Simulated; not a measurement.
## Two-dimensional SbBr (chair-type layer)

A guessed layer is relaxed in its plane on PAW files, symmetry kept. The start:

```
CELL_PARAMETERS angstrom
4.55920 0.00000 0.00000
-2.27960 3.94838 0.00000
0.00000 0.00000 22.00000
ATOMIC_POSITIONS crystal
Sb 0.33333 0.66667 0.48105
Sb 0.66667 0.33333 0.51895
Br 0.33333 0.66667 0.36332
Br 0.66667 0.33333 0.63668
```

All numbers are PBEsol results (scalar-relativistic) from the program, with a Γ-centred 9×9×1 k mesh, Fermi–Dirac smearing of 0.02 eV, no spin polarisation. Methods: LAPW: all electrons, basis error target 1 meV/atom; PAW: frozen-core files, cutoff 420 eV.

The relaxation takes a 9×9×1 mesh and no images along the normal. Single points take 16 Å of vacuum and a dipole correction. Whether the layer is stable against distortions or other structures wasn't tested.

Spin–orbit coupling is left out, which matters for the heavy atoms. The PAW files were made under PBE.

Problem. What geometry does it relax to?

Solution. a = 4.668 Å, 6.492 Å between the outer atoms, shortest distance 2.555 Å. The cell:
```
Sb Br
1.0
     4.66793    0.00000    0.00000
    -2.33397    4.04255    0.00000
     0.00000    0.00000   22.49210
Sb Br
2 2
Direct
  0.33333 0.66667 0.46930
  0.66667 0.33333 0.53070
  0.33333 0.66667 0.35568
  0.66667 0.33333 0.64432
```

Problem. What are its gap and its levels against the vacuum?

Solution. LAPW: no gap, work function 5.38 eV. PAW: no gap, work function 5.38 eV.

Problem. How does its energy compare with the elements (Br solid Br2, Sb A7)?

Solution. It lies at -0.037 eV/atom by LAPW and -0.037 eV/atom by PAW. The functional lacks long-range dispersion, which matters for the layered or molecular reference states.

Problem. Both vectors of the plane are scaled by 1.03, heights and fractions held. What does LAPW give?

Solution. The energy rises by 6.2 meV/atom, the mean stress in the plane is -0.6 N/m (positive in compression), and the sheet is: no gap, work function 5.33 eV. Read as harmonic, ΔE/(A·ε²) = C11 + C12 ≈ 23 N/m with the atoms clamped, a rough figure, since a strain of this size isn't harmonic.

Problem. What changes if relativity is switched off, at the same positions?

Solution. LAPW then gives: no gap, work function 5.24 eV.

Run times: 6 timed runs behind this (inputs of 4 atoms) took 22 s to 4.3 min of wall time each (median 1.9 min), on 2 threads of Arm Neoverse V1. Launch command: `dft run input.yaml --threads 2 --pin off --max-ram 5120MiB --backend cpu --events-out ev --progress --plain --runs-dir out`. The hosts were shared, so the times are rough. The program was a development build.
